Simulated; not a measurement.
## TiO: band structure with HSE03

The system is TiO.

```xyz
2
Lattice="0.0000 2.4693 2.4693 2.4693 0.0000 2.4693 2.4693 2.4693 0.0000" Properties=species:S:1:pos:R:3 pbc="T T T"
Ti    0.0000    0.0000    0.0000
O     1.2346    1.2346    1.2346
```

The cell comes from a database or a generator and needn't be the stable form of this composition.

| Item | Value |
| --- | --- |
| Program | unnamed code |
| Task | band structure |
| Functional | HSE03 |
| Potentials or basis | built-in PAW |
| Cutoff | 420 eV (not typed: the program's choice for these potentials) |
| k mesh | 5 × 5 × 5 |
| Occupations | fermi-dirac, width 0.05 eV |
| Spin | no spin polarisation |
| Path | [["G", "X", "W", "K", "G", "L", "U", "W", "L", "K"], ["U", "X"]] |
| Points for each segment of the path | 4 |

The pressure is -26.1 GPa and the band gap on the k mesh is none (metal or under the smearing width).

Levels at the corners of the path, in eV from the Fermi level:
```tsv
point	band 7	band 8	band 9	band 10	band 11	band 12
Γ	-7.29	-7.29	-1.64	0.68	0.68	2.53
X	-6.63	-6.63	-1.74	0.62	1.35	1.35
W	-7.17	-6.65	-1.79	-0.08	1.25	1.31
K	-6.96	-6.73	-1.71	0.44	0.74	1.67
Γ	-7.29	-7.29	-1.64	0.68	0.68	2.53
L	-6.99	-6.99	-0.35	0.86	0.86	1.77
U	-6.96	-6.73	-1.71	0.44	0.74	1.67
W	-7.17	-6.65	-1.79	-0.08	1.25	1.31
L	-6.99	-6.99	-0.35	0.86	0.86	1.77
K	-6.96	-6.73	-1.71	0.44	0.74	1.67
U	-6.96	-6.73	-1.71	0.44	0.74	1.67
X	-6.63	-6.63	-1.74	0.62	1.35	1.35
```

It took 60 s on 1 × NVIDIA H100 80GB HBM3 with 2 threads of AMD EPYC 7R13 Processor (Zen 3), on a shared host, peak memory 1.6 GiB.

Caveat: the k mesh is coarse (spacing up to 0.44 Å⁻¹), so the values aren't converged, least of all with exact exchange; so large a pressure means that the cell lies far from this level's equilibrium, or that cutoff or potentials fall short; the pressure holds a Pulay correction of +0.3 GPa for the finite cutoff; the PAW data sets come from PBE, with cores solved anew for the run's functional, which leaves a small shift of forces and pressure; the thresholds are loose for stress.
